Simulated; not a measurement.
Harmonic thermodynamics of AlNi2

All numbers below come from DFT PBE, scalar-relativistic, plane waves, PAW. Plane waves to 420 eV; Γ-centred k mesh 10×10×10; Fermi-Dirac smearing of 0.15 eV. No spin polarisation. Phonons by linear response, acoustic sum rule imposed.

The cell, relaxed at this level:
```cif
data_structure
_symmetry_space_group_name_H-M 'Cmcm'
_symmetry_Int_Tables_number 63
_cell_length_a 7.7374
_cell_length_b 4.3681
_cell_length_c 4.1636
_cell_angle_alpha 90.000
_cell_angle_beta 90.000
_cell_angle_gamma 90.000
_cell_volume 140.72
loop_
_atom_site_label
_atom_site_type_symbol
_atom_site_symmetry_multiplicity
_atom_site_Wyckoff_symbol
_atom_site_fract_x
_atom_site_fract_y
_atom_site_fract_z
_atom_site_occupancy
Al1 Al 4 c 0.00000 0.80397 0.75000 1
Ni1 Ni 8 g 0.83209 0.32178 0.75000 1
```

The cell was found from a structure generator's guess, not taken from experiment. In a metal, frequencies and elastic constants depend on the k mesh and the smearing, soft modes and shear constants most. The q mesh is coarse, so values between its points are rough.

Force constants from linear response on a 2×2×2 q mesh, interpolated to a fine mesh.

Phonon density of states, in bins of 10 cm⁻¹:
```json
{"bin centre (cm⁻¹)": "5", "share of modes (%)": "0.0"}
{"bin centre (cm⁻¹)": "15", "share of modes (%)": "0.0"}
{"bin centre (cm⁻¹)": "25", "share of modes (%)": "0.1"}
{"bin centre (cm⁻¹)": "35", "share of modes (%)": "0.1"}
{"bin centre (cm⁻¹)": "45", "share of modes (%)": "0.2"}
{"bin centre (cm⁻¹)": "55", "share of modes (%)": "0.3"}
{"bin centre (cm⁻¹)": "65", "share of modes (%)": "0.5"}
{"bin centre (cm⁻¹)": "75", "share of modes (%)": "0.7"}
{"bin centre (cm⁻¹)": "85", "share of modes (%)": "1.1"}
{"bin centre (cm⁻¹)": "95", "share of modes (%)": "1.6"}
{"bin centre (cm⁻¹)": "105", "share of modes (%)": "2.0"}
{"bin centre (cm⁻¹)": "115", "share of modes (%)": "2.8"}
{"bin centre (cm⁻¹)": "125", "share of modes (%)": "3.7"}
{"bin centre (cm⁻¹)": "135", "share of modes (%)": "5.1"}
{"bin centre (cm⁻¹)": "145", "share of modes (%)": "6.3"}
{"bin centre (cm⁻¹)": "155", "share of modes (%)": "6.4"}
{"bin centre (cm⁻¹)": "165", "share of modes (%)": "4.5"}
{"bin centre (cm⁻¹)": "175", "share of modes (%)": "4.8"}
{"bin centre (cm⁻¹)": "185", "share of modes (%)": "5.9"}
{"bin centre (cm⁻¹)": "195", "share of modes (%)": "5.9"}
{"bin centre (cm⁻¹)": "205", "share of modes (%)": "5.0"}
{"bin centre (cm⁻¹)": "215", "share of modes (%)": "5.7"}
{"bin centre (cm⁻¹)": "225", "share of modes (%)": "3.8"}
{"bin centre (cm⁻¹)": "235", "share of modes (%)": "0.0"}
{"bin centre (cm⁻¹)": "245", "share of modes (%)": "0.0"}
{"bin centre (cm⁻¹)": "255", "share of modes (%)": "0.3"}
{"bin centre (cm⁻¹)": "265", "share of modes (%)": "2.2"}
{"bin centre (cm⁻¹)": "275", "share of modes (%)": "3.7"}
{"bin centre (cm⁻¹)": "285", "share of modes (%)": "4.5"}
{"bin centre (cm⁻¹)": "295", "share of modes (%)": "3.1"}
{"bin centre (cm⁻¹)": "305", "share of modes (%)": "3.3"}
{"bin centre (cm⁻¹)": "315", "share of modes (%)": "4.4"}
{"bin centre (cm⁻¹)": "325", "share of modes (%)": "0.8"}
{"bin centre (cm⁻¹)": "335", "share of modes (%)": "1.2"}
{"bin centre (cm⁻¹)": "345", "share of modes (%)": "3.8"}
{"bin centre (cm⁻¹)": "355", "share of modes (%)": "5.4"}
{"bin centre (cm⁻¹)": "365", "share of modes (%)": "0.7"}
```

Question: How much zero-point energy does an atom carry?

Answer: 39.6 meV.

Question: How large are the vibrational entropy and heat capacity at 300 K?

Answer: S = 3.30 k_B and C_V = 2.73 k_B per atom, 91 % of the Dulong–Petit value.

Question: Tabulate them against temperature.

Answer:
```
T (K)  F_vib (meV/atom)  S (k_B/atom)  C_V (k_B/atom)
  100              37.3          0.85            1.52
  200              23.8          2.25            2.44
  300              -0.4          3.30            2.73
  400             -32.5          4.11            2.84
  500             -70.7          4.75            2.90
  600            -113.9          5.28            2.93
  700            -161.4          5.73            2.95
  800            -212.5          6.12            2.96
  900            -266.8          6.47            2.97
 1000            -324.0          6.79            2.97
```

Cost: the PBE phonon run behind this took 25 min of wall time on 4 threads of Arm Neoverse V1, with a peak memory of 2.9 GiB. Launch command: `dft run input.yaml --threads 4 --pin off --max-ram 8192MiB --backend cpu --events-out ev --progress --plain --runs-dir out`. The host was shared, and the program was a development build.
